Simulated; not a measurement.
Calculated ¹⁸¹Ta nuclear quadrupole resonance for Ta₂C at a changed volume

Cell: a COD entry, relaxed with PBE at fixed cell and then changed (volume scaled by 1.02, ions relaxed).

```
Ta C
1.0
     3.12647    0.00000    0.00000
    -1.56324    2.70760    0.00000
     0.00000    0.00000    4.97916
Ta C
2 1
Direct
  0.33333 0.66667 0.25242
  0.66667 0.33333 0.74758
  0.00000 0.00000 0.00000
```

Sites (sets of like atoms) are named by element and the number of their first atom in this list.

Method: Kohn–Sham DFT, PBE, plane waves and PAW, scalar-relativistic, 420 eV cutoff, Γ-centred 17×17×10 k-points, Fermi–Dirac smearing 0.05 eV.

¹⁸¹Ta: I = 7/2, Q = 3170 mb (year-2017 value). Static lattice, zero field.

**Question.** The simulated lines lie at 44.8, 89.5, 134.3 MHz. What are |C_Q|, η and |V_zz| at Ta?

**Answer.** For I = 7/2 and η = 0 the lines are |C_Q|/14 times 1, 2 and 3; η shifts the lowest up most. Here |C_Q| = 627 MHz, η = 0.00 and |V_zz| = 8.18 × 10²¹ V/m². The calculation gives V_zz negative; the lines don't show the sign. The site has 3 C at 2.20 Å.

An axis of threefold or higher order runs through Ta, so V_zz lies along it and η is zero.

The run finds no gap above 0.1 eV (a metal, or nearly one), so the gradients can move by 10 % or more with the k-mesh. Without spin–orbit coupling the gradients at and beside Ta can be off by some per cent, at some sites by more. With these PAW files V_zz is typically within 2 to 3 % of all-electron values, but misses above 10 % occur on Ta.

The run behind this (3 atoms in its input) needed 33 s (wall time) on one thread of Intel Xeon Platinum 8259CL (Skylake/Cascade Lake), with a peak memory of 0.63 GiB. Command: `dft run input.yaml --threads 1 --pin off --max-ram 3072MiB --backend cpu --events-out ev --progress --plain --runs-dir out`. The host was shared, so the time is rough. The program was a development build.
